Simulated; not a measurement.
# ZnCdSe2: a single-point run

Wanted: a converged single-point run for ZnCdSe2, and a check of what comes out. The structure is shown as the input types it. The cell is built on a prototype (ordering on wurtzite) and needn't be the phase found in nature.

Program: an electronic-structure code. Level of theory: density functional or hybrid calculation with the settings of its input, plane waves (as first typed). These are calculated values, not measurements.

1 further run of the same task is left out (it didn't finish).

### Step 1. Starting point

It takes space group P3m1 (No. 156, trigonal). Conventional cell: a = 4.154 Å, b = 4.154 Å, c = 6.882 Å, α = 90.00°, β = 90.00°, γ = 120.00°. Zn (site symmetry 3m) has 4 Se at 2.45 to 2.51 Å as nearest neighbours. Cd (site symmetry 3m) has 4 Se at 2.61 to 2.65 Å as nearest neighbours. Around Se (site symmetry 3m) lie 1 Zn at 2.45 Å and 3 Cd at 2.61 Å. Around Se (site symmetry 3m) lie 3 Zn at 2.51 Å and 1 Cd at 2.65 Å.

Coordinates:

```
CELL_PARAMETERS angstrom
4.15434 0.00000 0.00000
-2.07717 3.59777 0.00000
0.00000 0.00000 6.88218
ATOMIC_POSITIONS crystal
Zn 0.33333 0.66667 0.99887
Cd 0.66667 0.33333 0.50586
Se 0.33333 0.66667 0.35492
Se 0.66667 0.33333 0.89034
```

### Step 2. Input and run

File input.yaml:

```yaml
crystal:
  lattice:
    - [4.154343168, 0.0, 0.0]
    - [-2.077171584, 3.5977667196, 0.0]
    - [0.0, 0.0, 6.8821838119]
  atoms:
    - { symbol: Zn, position: [0.3333333333, 0.6666666667, -0.0011288023] }
    - { symbol: Cd, position: [0.6666666667, 0.3333333333, 0.5058625954] }
    - { symbol: Se, position: [0.3333333333, 0.6666666667, 0.3549225752] }
    - { symbol: Se, position: [0.6666666667, 0.3333333333, 0.8903436317] }
kpoints:
  mp_grid: { grid: [6, 6, 4] }
hamiltonian:
  xc: pbe
scf:
  occupations: { method: fixed }
  n_extra_bands: 5
  mixing: { beta: 5.0 }
  max_iter: 56
output:
  forces: true
  stress: true
  eigenvalues: true
```

Started as:

```sh
> dft run input.yaml --threads 4 --pin off --max-ram 3686MiB --backend cpu --events-out ev --progress --plain --runs-dir out
```

What happens when this is run?

Nothing was computed: the input was turned down at the start. Its message: «invalid value for `scf.mixing.beta`: must be finite and in (0, 1]; got 5»

Look at the input: scf.mixing.beta is 5.0. The program checks this value's range before starting, and it fails the check.

Remedy: delete scf.mixing.beta (the default then holds).
